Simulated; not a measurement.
**Mn3AgN, settings compared**

The input file (plane waves):

```yaml
crystal:
  lattice:
    - [3.900692, 0.0, 0.0]
    - [0.0, 3.900692, 0.0]
    - [0.0, 0.0, 3.900692]
  atoms:
    - { symbol: Ag, position: [0.0, 0.0, 0.0] }
    - { symbol: Mn, position: [0.0, 0.5, 0.5] }
    - { symbol: Mn, position: [0.5, 0.0, 0.5] }
    - { symbol: Mn, position: [0.5, 0.5, 0.0] }
    - { symbol: "N", position: [0.5, 0.5, 0.5] }
  symmetry: { tolerance: 0.0003 }
kpoints:
  mp_grid: { grid: [5, 5, 5], shift: [0, 0, 0] }
magnetization:
  spin_polarized: false
scf:
  occupations: { method: gaussian, width: 0.0409 }
hamiltonian:
  pseudopotentials: { kind: paw }
  xc: pbe
basis:
  ecutwfc: 420
output:
  forces: true
  stress: true
  eigenvalues: true
relax:
  max_steps: 40
  cell: {}
```

Launch command:

```bash
dft run input.yaml --threads 1 --pin off --max-ram 2560MiB --backend cpu --events-out ev --progress --plain --runs-dir out
```

Origin of the cell: a known structure type with other elements, at an estimated volume, so it need not be a known compound.

Output of this run (shortened):

```
Pseudopotentials: kind: paw
Pseudopotential: Ag, paw, valence charge 19, recommended cutoff 420 eV (normal), Ag.paw
Pseudopotential: Mn, paw, valence charge 15, recommended cutoff 420 eV (normal), Mn.paw
Pseudopotential: N, paw, valence charge 5, recommended cutoff 420 eV (normal), N.paw
Functional definition: PBE
  exchange = pbe_x(kappa = kappa, mu = beta*pi^2/3)
  correlation = pbe_c(beta = beta)
Crystal: 5 atoms, lattice volume = 59.351 Å³
Basis set: ecut = 420 eV, 1189 PW (Γ), exchange–correlation on 54×54×54 points (8 copies of the dense FFT grid, shifted against one another)
Bands: 42, of which v1, the nominal top of the filled ones, is band 35 counted from 1 (34 counted from 0)
Symmetry: 48 space group operations
Space group: Pm-3m (ITA 221), of the structure as read, at distance tolerance 1.2e-3 Å
[… 7 lines left out …]
Initial density: superposition of atomic densities (neutral atoms: chi_scale 0, normalization atom), corrected by the library's trained network
Functional: x = pbe(κ = 0.804, μ = 0.219515), c = pbe(β = 0.066725)
SCF iter   1: F=—  HF=-19670.247215 eV  Δρ=1.18e-2  dr2=1.71e-2
SCF iter   2: F=—  HF=-19670.242342 eV  Δρ=3.81e-3  dr2=1.64e-3  defer=1
SCF iter   3: F=—  HF=-19670.242556 eV  Δρ=1.66e-3  dr2=3.45e-4  defer=1
SCF iter   4: F=—  HF=-19670.242607 eV  Δρ=3.59e-4  dr2=3.09e-5  defer=1
SCF iter   5: F=—  HF=-19670.242817 eV  Δρ=1.09e-4  dr2=5.36e-6  defer=1
SCF iter   6: F=—  HF=-19670.242817 eV  Δρ=2.61e-5  dr2=3.64e-7  defer=1
SCF iter   7: F=-19670.242817 eV  HF=-19670.242817 eV  Δρ=8.32e-6  dr2=4.06e-8
relax step   1: F+E_penalty+E_count = -19670.242817 eV  Δ(F+E_penalty+E_count) = +0.000e0 eV  max|allowed force component| = 0.0 eV/Å  Δτ_max = 0.0000 Å  P = -14.646 GPa  Ω = 59.351 Å³  (7 SC […]
relax step   2: F+E_penalty+E_count = -19670.434333 eV  Δ(F+E_penalty+E_count) = -1.915e-1 eV  max|allowed force component| = 0.0 eV/Å  Δτ_max = 0.0000 Å  P = -3.866 GPa  Ω = 56.202 Å³  energ […]
relax step   3: F+E_penalty+E_count = -19670.446754 eV  Δ(F+E_penalty+E_count) = -1.242e-2 eV  max|allowed force component| = 0.0 eV/Å  Δτ_max = 0.0000 Å  P = +0.567 GPa  Ω = 55.154 Å³  energ […]
relax step   4: F+E_penalty+E_count = -19670.446808 eV  Δ(F+E_penalty+E_count) = -5.343e-5 eV  max|allowed force component| = 0.0 eV/Å  Δτ_max = 0.0000 Å  P = -0.016 GPa  Ω = 55.286 Å³  energ […]
relax step   5: F+E_penalty+E_count = -19670.442760 eV  Δ(F+E_penalty+E_count) = +4.047e-3 eV  max|allowed force component| = 0.0 eV/Å  Δτ_max = 0.0000 Å  P = -0.099 GPa  Ω = 55.286 Å³  stress off target by 9.90e-2 GPa […]
relax step   6: F+E_penalty+E_count = -19670.442797 eV  Δ(F+E_penalty+E_count) = -3.677e-5 eV  max|allowed force component| = 0.0 eV/Å  Δτ_max = 0.0000 Å  P = -0.000 GPa  Ω = 55.263 Å³  energ […]
relax step   7: F+E_penalty+E_count = -19670.442634 eV  Δ(F+E_penalty+E_count) = +1.631e-4 eV  max|allowed force component| = 0.0 eV/Å  Δτ_max = 0.0000 Å  P = +0.002 GPa  Ω = 55.263 Å³  stress off target by 2.14e-3 GPa […]
SCF 7 converged in 6 iterations: F = -19670.442634 eV  dr2 = 8.14e-12
basis re-selected at this cell: Δ(F+E_penalty+E_count) = +1.631e-4 eV, ΔP = +0.002 GPa vs the last step (what re-selecting the basis moved, of the pressure what is left beyond the Pulay corre […]
SCF converged after 6 iterations
Free energy (F): -19670.442634 eV
Harris-Foulkes:  -19670.442634 eV  (|F-HF|=7.28e-12)
Internal energy: -19670.439516 eV  (E = F + TS)
E sigma→0 (E₀):  -19670.441075 eV
Entropy (-TS):   -0.003119 eV (-0.624 meV/atom)
Fermi energy:    18.777327 eV
--- Per-component energies (eV) ---
  E_band       = -722.842078
  E_kinetic    = 1583.249483
  E_local      = -7228.216978  (includes V_loc(G=0)·N_el)
  E_nonlocal   = 840.581544
  E_hartree    = 3075.718538
  E_xc         = -590.910183
  E_vxc        = -754.806681  (∫ρ·V_xc dr)
  E_paw        = -7921.691594  (= ΣΔE_a)
  E_vpaw       = -1315.086835  (= ΣTr[D̂ρ^β])
  E_aug_tail   = 0.000364  (compensation charges beyond the density's cutoff)
  E_ewald      = -9429.170690
  E_smearing   = -0.003119  (= −TS)
  Σ components = -19670.442634   (vs F -19670.442634, Δ=0.00e0)
--- Forces (eV/Å), atoms counted from 1 ---
  atom   1  Ag    -0.000000     0.000000     0.000000
  atom   2  Mn     0.000000     0.000000    -0.000000
  atom   3  Mn     0.000000     0.000000     0.000000
  atom   4  Mn    -0.000000     0.000000    -0.000000
  atom   5  N     -0.000000    -0.000000    -0.000000
  max |Σ_I F_I| component: 0.0 eV/Å
--- Stress (GPa, compression-positive) ---
        0.002140      -0.000000       0.000000
       -0.000000       0.002140       0.000000
        0.000000       0.000000       0.002140
  P = ⅓ Tr σ = 0.0021 GPa (0.021 kbar)
--- Relaxed structure (5 steps of the walk, 5 accepted, 2 SCFs on fresh bases) ---
  F+E_penalty+E_count = -19670.442634 eV   max|allowed force component| = 0.0 eV/Å   (the final SCF, on the basis selected at the relaxed cell)
  cell:  # Å, volume = 55.2631 Å³
    - [3.809008, 0.0, 0.0]
    - [0.0, 3.809008, 0.0]
    - [0.0, 0.0, 3.809008]
  atoms:
    - { symbol: Ag, position: [0.0, 0.0, 0.0] }
    - { symbol: Mn, position: [0.0, 0.500000, 0.500000] }
    - { symbol: Mn, position: [0.500000, 0.0, 0.500000] }
    - { symbol: Mn, position: [0.500000, 0.500000, 0.0] }
    - { symbol: N, position: [0.500000, 0.500000, 0.500000] }
```

The same input was run again with these changes:

1. `basis.ecutwfc` 420 → "450 eV"; `hamiltonian.hubbard` default → { sites: [{ species: Mn, l: d, u_eff: 5.0 }], double_counting: fll }
2. `hamiltonian.hubbard` default → { sites: [{ species: Ag, l: d, u_eff: 1.0 }], double_counting: fll }; `scf.occupations.method` gaussian → fermi_dirac; `scf.occupations.width` 0.0409 → 0.05; `scf.mixing.algorithm` default → broyden; `scf.mixing.beta` default → 0.3; `scf.mixing.ndim` default → 16
3. `kpoints.mp_grid.grid` [5, 5, 5] → [2, 2, 2]; `scf.n_extra_bands` default → 32
4. `hamiltonian.xc` pbe → pbesol; `kpoints.mp_grid.grid` [5, 5, 5] → [2, 2, 2]

```json
{"run": "base", "end": "converged", "SCF iterations": "45", "volume (Å³/atom)": "11.05", "max force component (eV/Å)": "0.000", "moment (μB)": "–", "ΔE(σ→0) (meV/atom)": "0"}
{"run": "1", "end": "converged", "SCF iterations": "41", "volume (Å³/atom)": "11.51", "max force component (eV/Å)": "0.000", "moment (μB)": "–", "ΔE(σ→0) (meV/atom)": "–"}
{"run": "2", "end": "converged", "SCF iterations": "55", "volume (Å³/atom)": "11.08", "max force component (eV/Å)": "0.000", "moment (μB)": "–", "ΔE(σ→0) (meV/atom)": "–"}
{"run": "3", "end": "converged", "SCF iterations": "46", "volume (Å³/atom)": "11.03", "max force component (eV/Å)": "0.000", "moment (μB)": "–", "ΔE(σ→0) (meV/atom)": "126.93"}
{"run": "4", "end": "converged", "SCF iterations": "52", "volume (Å³/atom)": "10.61", "max force component (eV/Å)": "0.000", "moment (μB)": "–", "ΔE(σ→0) (meV/atom)": "–"}
```

Energies are compared only where functional, datasets, charge and starting cell are the same.

Not properties of the system: run 3 (too coarse or loose: `kpoints.mp_grid.grid` = [2, 2, 2]), run 4 (too coarse or loose: `kpoints.mp_grid.grid` = [2, 2, 2]).

Caveats of the base run: no spin polarisation, so a magnetic state may lie lower; the k mesh is coarse if the cell is a metal; the relaxation held the start's symmetry, so the end may be a saddle point.

The base run took 13 s of wall time on 1 CPU thread(s) of a shared host, from the program's own first density.
